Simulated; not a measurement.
## Surface calculation: bcc Pb (210), 4 layers

The slab is cut from the bcc crystal, which needn't be the stable phase, as relaxed on PAW files (31.99 Å³/atom), with 16 Å of vacuum and a dipole correction:

```
Pb
1.0
     8.94372    0.00000    0.00000
     0.00000    3.99975    0.00000
     0.00000    0.00000   18.68310
Pb
4
Cartesian
  8.4965 0.9999 8.0000
  5.8134 2.9998 8.8944
  3.1303 0.9999 9.7887
  0.4472 2.9998 10.6831
```

Computed with an electronic-structure code; functional PBE, scalar-relativistic. Settings: a Γ-centred 4×9×1 k mesh, Fermi–Dirac smearing of 0.1 eV, no spin polarisation. Methods: LAPW: all electrons, basis error target 1 meV/atom; PAW: frozen-core files, cutoff 420 eV.

The bulk energy comes from a cell in the slab's orientation on a 4×9×4 mesh. The surface energy is (E(slab) − N·E(bulk))/2A at zero smearing, the mean of both faces; thin slabs carry quantum-size effects.

Spin–orbit coupling is left out, which matters for the heavy atoms. The cell is 1×1, so reconstructions are forbidden, and in slabs of four or five layers the relaxations can be far larger than at a real surface.

Q: As cut, the LAPW slab lies 2.004 eV above 4 atoms of bulk. What surface energy is that?

A: Over two faces of 35.77 Å² it is 28.0 meV/Å², and times 16.02 J/m² per eV/Å² that gives γ = 0.449 J/m².

Q: What do relaxation and the other method give, and what work function comes out?

A: 

```csv
method,γ as cut (J/m²),γ relaxed (J/m²),Φ as cut (eV),Φ relaxed (eV)
LAPW,0.449,0.336,3.93,3.98
PAW,0.449,0.336,3.93,3.98
```

Q: How do the spacings between the planes relax?

A: From the bottom face up: d12 +68.9 % of 0.894 Å, d23 -142.2 % of 0.894 Å, d34 +68.9 % of 0.894 Å.

Time and hardware: 6 timed runs behind this (inputs of 4 to 10 atoms) took 33 s to 8.5 min of wall time each (median 4.5 min), on one thread of Intel Xeon Platinum 8259CL (Skylake/Cascade Lake). Launch command: `dft run input.yaml --threads 1 --pin off --max-ram 3584MiB --backend cpu --events-out ev --progress --plain --runs-dir out`. The hosts were shared, and the program was a development build.
